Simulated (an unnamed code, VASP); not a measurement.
# Two plane-wave programs on Fe

File INCAR:

```
PREC = Accurate
ENCUT = 520
EDIFF = 1E-6
ISMEAR = -1
SIGMA = 0.1
LREAL = F
LASPH = T
NELM = 60
ALGO = Normal
ISIF = 2
LWAVE = F
LCHARG = F
GGA = PE
NBANDS = 24
```

Contents of KPOINTS:

```
Automatic mesh
0
Gamma
  17 17 5
```

Contents of POSCAR:

```
Fe
1.0
    2.5147166598      0.0000000000      0.0000000000
   -1.2573583299      2.1778085107      0.0000000000
    0.0000000000      0.0000000000      8.0944012157
Fe
4
Direct
    1.0000000000      1.0000000000      0.0000000000
    0.0000000000      0.0000000000      0.5000000000
    0.3333333333      0.6666666667      0.2500000000
    0.6666666667      0.3333333333      0.7500000000
```

Input for the unnamed code:

```yaml
crystal:
  lattice:
    - [2.5147166598, 0.0, 0.0]
    - [-1.2573583299, 2.1778085107, 0.0]
    - [0.0, 0.0, 8.0944012157]
  atoms:
    - { symbol: Fe, position: [1.0, 1.0, 0.0] }
    - { symbol: Fe, position: [0.0, 0.0, 0.5] }
    - { symbol: Fe, position: [0.3333333333, 0.6666666667, 0.25] }
    - { symbol: Fe, position: [0.6666666667, 0.3333333333, 0.75] }
hamiltonian:
  xc: pbe
  pseudopotentials:
    kind: paw
    paw:
      Fe: "pseudopotentials/Fe.paw"
basis:
  ecutwfc: 420
  fft_grid_basis: typed
kpoints:
  mp_grid: { grid: [17, 17, 5], shift: [0, 0, 0] }
magnetization:
  spin_polarized: false
scf:
  occupations: { method: fermi_dirac, width: 0.1 }
  lower_state_search: "off"
output:
  stress: true
```

Alike in both runs: task single point; functional PBE; k mesh 17 × 17 × 5; occupations fermi-dirac, width 0.1 eV; no spin polarisation.

|  | VASP | unnamed code |
| --- | --- | --- |
| version | VASP 6.6.1 | unnamed code |
| potentials or method | VASP PAW PBE potentials, release 64 (Fe) | plane waves (420 eV) with PAW, scalar-relativistic |
| plane-wave cutoff (eV) | 520 | 420 |
| valence electrons in the cell | 32 | 64 |

The unnamed code gave:

| Property | Result |
| --- | --- |
| pressure (GPa) | -18.4 |
| largest component of the traceless stress (GPa) | 0.23 |

Q: Which values does VASP return?

A: Pressure (GPa): -18.6; largest component of the traceless stress (GPa): 0.28.

With one functional, cell and mesh, what is left measures potentials, basis and numerics. The two sets of potentials don't hold the same shells in valence.

Caveats: so large a pressure means that the cell lies far from this level's equilibrium, or that cutoff or potentials fall short (VASP); the run has no spin polarisation. Spin polarisation is off, so any magnetic state and its effect on volume and gap are missing.

Time and hardware:

|  | unnamed code | VASP |
| --- | --- | --- |
| wall time | 14 s | not given |
| run on | 1 thread | 1 core |
| processor | Intel Xeon Platinum 8259CL (Skylake/Cascade Lake) | Intel Xeon 6975P-C (Granite Rapids) |
| launch command | `dft run input.yaml --threads 1 --pin off --max-ram 3584MiB --backend cpu --events-out ev --progress --plain --runs-dir out` | `mpirun -np 1 vasp_std > vasp.out` |

Each time is that of a single run on a host shared with other jobs, which can slow it. A run may also have computed things that aren't shown. The unnamed code was a development build.
